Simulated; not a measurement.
# InF3: the cost of one run

Computed with an electronic-structure code (DFT PBE, scalar-relativistic, plane waves, PAW, unless a step's input says otherwise).

2 further runs of the same task are left out: 2 set aside as unsound or not needed.

## (1) The system as given

Symmetry: P6_3/mmc, No. 194, hexagonal system. The conventional cell has a = 5.627 Å, b = 5.627 Å, c = 5.355 Å, α = 90.00°, β = 90.00°, γ = 120.00°. In (site symmetry -6m2) is surrounded by 6 F at 2.10 Å. Around F (site symmetry 2/m) lie 2 In at 2.10 Å.

As a file:

```
In F
1.0
     5.62682    0.00000    0.00000
    -2.81341    4.87297    0.00000
     0.00000    0.00000    5.35531
In F
2 6
Cartesian
  2.8134 1.6243 1.3388
  0.0000 3.2486 4.0165
  2.8134 0.0000 0.0000
  1.4067 2.4365 0.0000
  -1.4067 2.4365 0.0000
  2.8134 0.0000 2.6777
  1.4067 2.4365 2.6777
  -1.4067 2.4365 2.6777
```

The cell was relaxed beforehand at this level, from a generated guess; it is a trial structure. At a tolerance of 0.02 Å it has space group P6_3/mmc (No. 194); it has 18.35 Å³/atom, an uncorrected energy of -2.38 eV/atom over the elements.

## (2) Electronic structure at the relaxed geometry

File input.yaml:

```yaml
crystal:
  lattice:
    - [5.6268215812, 0.0, 0.0]
    - [-2.8134107906, 4.8729704319, 0.0]
    - [0.0, 0.0, 5.3553149356]
  atoms:
    - { symbol: In, position: [0.6666666667, 0.3333333333, 0.25] }
    - { symbol: In, position: [0.3333333333, 0.6666666667, 0.75] }
    - { symbol: F, position: [0.5, 0.0, 0.0] }
    - { symbol: F, position: [0.5, 0.5, 0.0] }
    - { symbol: F, position: [0.0, 0.5, 0.0] }
    - { symbol: F, position: [0.5, 0.0, 0.5] }
    - { symbol: F, position: [0.5, 0.5, 0.5] }
    - { symbol: F, position: [0.0, 0.5, 0.5] }
basis:
  ecutwfc: 420
kpoints:
  mp_grid: { grid: [6, 6, 4] }
  band_path:
    path:
      - [[0.0, 0.0, 0.0], [0.5, 0.0, 0.0], [0.33333333, 0.33333333, 0.0], [0.0, 0.0, 0.0], [0.0, 0.0, 0.5], [0.5, 0.0, 0.5], [0.33333333, 0.33333333, 0.5], [0.0, 0.0, 0.5]]
      - [[0.5, 0.0, 0.5], [0.5, 0.0, 0.0]]
      - [[0.33333333, 0.33333333, 0.5], [0.33333333, 0.33333333, 0.0]]
    npoints: 14
hamiltonian:
  xc: pbe
scf:
  occupations: { method: gaussian, width: 0.02 }
  n_extra_bands: 20
output:
  forces: true
  stress: true
  eigenvalues: true
  populations: true
  dos: { projected: true, de: 0.02, nscf_kmesh: { grid: [9, 9, 6] } }
  bader: true
  write_density: true
  write_potential: true
  elf: true
  volumetric_format: npy
```

Started as:

```console
$ dft run input.yaml --threads 1 --pin off --max-ram 2560MiB --backend cpu --events-out ev --progress --plain --runs-dir out
```

What time and memory should one allow on 1 thread of AMD EPYC 9R45 (Zen 5), shared host?

About 46 s, with a peak of 0.79 GiB.
